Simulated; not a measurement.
The calculation used DFT PBE, scalar-relativistic, plane waves, PAW. Cutoff 420 eV, Γ-centred meshes of about 0.25 Å⁻¹ or finer for metals and 0.3 Å⁻¹ for insulators (2π included), Gaussian smearing. No spin polarisation.

These are static total energies at zero pressure.

Two forms of Cu3SbP4 were relaxed alike.

A.

Space group P-43m (No. 215). a = 5.380 Å, b = 5.380 Å, c = 5.380 Å, α = 90.00°, β = 90.00°, γ = 90.00°
| atom | site | symmetry | x | y | z |
| --- | --- | --- | --- | --- | --- |
| Cu | 3c | -42.m | 0.5000 | 0.5000 | 0.0000 |
| Sb | 1a | -43m | 0.0000 | 0.0000 | 0.0000 |
| P | 4e | .3m | 0.2715 | 0.2715 | 0.2715 |

B.

Space group Amm2 (No. 38). a = 3.805 Å, b = 7.691 Å, c = 10.662 Å, α = 90.00°, β = 90.00°, γ = 90.00°
```json
{"atom": "Cu", "site": "2a", "symmetry": "mm2", "x": "0.0000", "y": "0.5000", "z": "0.4930"}
{"atom": "Cu", "site": "4e", "symmetry": "m..", "x": "0.5000", "y": "0.7392", "z": "0.2503"}
{"atom": "Sb", "site": "2a", "symmetry": "mm2", "x": "0.0000", "y": "0.5000", "z": "0.0100"}
{"atom": "P", "site": "2b", "symmetry": "mm2", "x": "0.5000", "y": "0.5000", "z": "0.8520"}
{"atom": "P", "site": "4d", "symmetry": "m..", "x": "0.0000", "y": "0.2244", "z": "0.1353"}
{"atom": "P", "site": "2b", "symmetry": "mm2", "x": "0.5000", "y": "0.5000", "z": "0.3737"}
```

Question: Which form is favoured at zero pressure, and by what margin per atom?

Answer: A is lower, by 39 meV/atom. A has space group P-43m (No. 215), 19.5 Å³/atom and no gap on its mesh; B has space group Amm2 (No. 38), 19.5 Å³/atom and no gap. Even the lower one lies +0.10 eV/atom against the reference forms of the elements (uncorrected), so neither is stable at this level. In A, Cu has 4 P at 2.27 Å; Sb is surrounded by 4 P at 2.53 Å; P is surrounded by 3 Cu at 2.27 Å and 1 Sb at 2.53 Å. In B, Cu on a site of symmetry mm2 has 4 P at 2.29–2.30 Å; around Sb lie 4 P at 2.50–2.54 Å; P on a site of symmetry mm2 has 2 Cu at 2.28 Å and 2 Sb at 2.54 Å; 3 more sites not described. Both come from trial cells of a structure search.

Spin–orbit coupling, which can matter for Sb, is left out. With atoms moved at random, A came back. B had no clear such test and can be a saddle point.

Wall time of the runs, where recorded: PBE phonon run, 3.9 min on 3 threads; PBE cell relaxation (2 runs, 8 atoms), 94 s to 8.1 min each on one thread. They ran on Arm Neoverse V1. Launch command of the longest: `dft run input.yaml --threads 1 --pin off --max-ram 2560MiB --backend cpu --events-out ev --progress --plain --runs-dir out`. This isn't a like-for-like benchmark. The hosts were shared, so the times are rough. The program was a development build.
